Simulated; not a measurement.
The calculation used DFT PBE, scalar-relativistic, plane waves, PAW. All cells share a 420 eV cutoff and Γ-centred k meshes spaced at most about 0.3 Å⁻¹ (about 0.25 or finer for metals, 2π included). No spin polarisation.

Each guess is relaxed in cell and atoms at zero pressure, on a coarse mesh first where it starts far from rest and then on a converged one. The steps can't lower the symmetry of the start, but it can rise. Energies are static (0 K, no zero-point motion).

Two unrelaxed guesses for MgCd2O3:

A.

```cif
data_structure
_symmetry_space_group_name_H-M 'I4/mmm'
_symmetry_Int_Tables_number 139
_cell_length_a 3.5157
_cell_length_b 3.5157
_cell_length_c 14.9160
_cell_angle_alpha 90.000
_cell_angle_beta 90.000
_cell_angle_gamma 90.000
_cell_volume 184.37
loop_
_atom_site_label
_atom_site_type_symbol
_atom_site_symmetry_multiplicity
_atom_site_Wyckoff_symbol
_atom_site_fract_x
_atom_site_fract_y
_atom_site_fract_z
_atom_site_occupancy
Mg1 Mg 2 a 0.00000 0.00000 0.00000 1
Cd1 Cd 4 e 0.50000 0.50000 0.16667 1
O1 O 4 e 0.00000 0.00000 0.16667 1
O2 O 2 b 0.50000 0.50000 0.00000 1
```

B.

```cif
data_structure
_symmetry_space_group_name_H-M 'P6/mmm'
_symmetry_Int_Tables_number 191
_cell_length_a 5.2488
_cell_length_b 5.2488
_cell_length_c 3.9444
_cell_angle_alpha 90.000
_cell_angle_beta 90.000
_cell_angle_gamma 120.000
_cell_volume 94.11
loop_
_atom_site_label
_atom_site_type_symbol
_atom_site_symmetry_multiplicity
_atom_site_Wyckoff_symbol
_atom_site_fract_x
_atom_site_fract_y
_atom_site_fract_z
_atom_site_occupancy
Mg1 Mg 1 a 0.00000 0.00000 0.00000 1
Cd1 Cd 2 c 0.66667 0.33333 0.00000 1
O1 O 3 g 0.50000 0.00000 0.50000 1
```

Question: Which guess leads to the lower structure, and by how much?

Answer: A ends lower, by 0.98 eV/atom. A: I4/mmm at 15.4 Å³/atom → I4/mmm at 12.5 Å³/atom; B: P6/mmm at 15.7 Å³/atom → P6/mmm at 15.2 Å³/atom. Counting O atoms around Cd and Mg (those within 1.25 times the shortest such distance or 1.15 times the sum of covalent radii, 1.27 where that leaves under three; the shortest distance is added where it exceeds 1.18 times the sum of covalent radii), the end of A has Mg 6, Cd 6 and the end of B has Mg 12 from 3.3 Å, Cd 6. End of A. Conventional cell: a = 3.286 Å, c = 13.845 Å. Around Mg lie 2 O at 2.16 Å and 4 O at 2.32 Å; around Cd lie 5 O at 2.29–2.33 Å and 1 O at 2.47 Å; O on a site of symmetry 4mm has 1 Mg at 2.16 Å, 4 Cd at 2.33 Å and 1 Cd at 2.47 Å; 1 more site not described. End of B. Conventional cell: a = 5.821 Å, c = 3.098 Å. Mg has 2 Mg at 3.10 Å, 12 O at 3.30 Å and 6 Cd at 3.36 Å; around Cd lie 6 O at 2.29 Å, 2 Cd at 3.10 Å, 3 Cd at 3.36 Å and 3 Mg at 3.36 Å; O is surrounded by 4 Cd at 2.29 Å, 4 O at 2.91 Å, 2 O at 3.10 Å and 4 Mg at 3.30 Å.

Ends held by symmetry can be saddle points. Neither end is the lowest form computed: that has Mg and Cd ordered on wurtzite sites, space group Cmc2_1 (No. 36) and lies 62 meV/atom below the better end. Some candidate types were left out of the draw beforehand, so a known form may be missing.
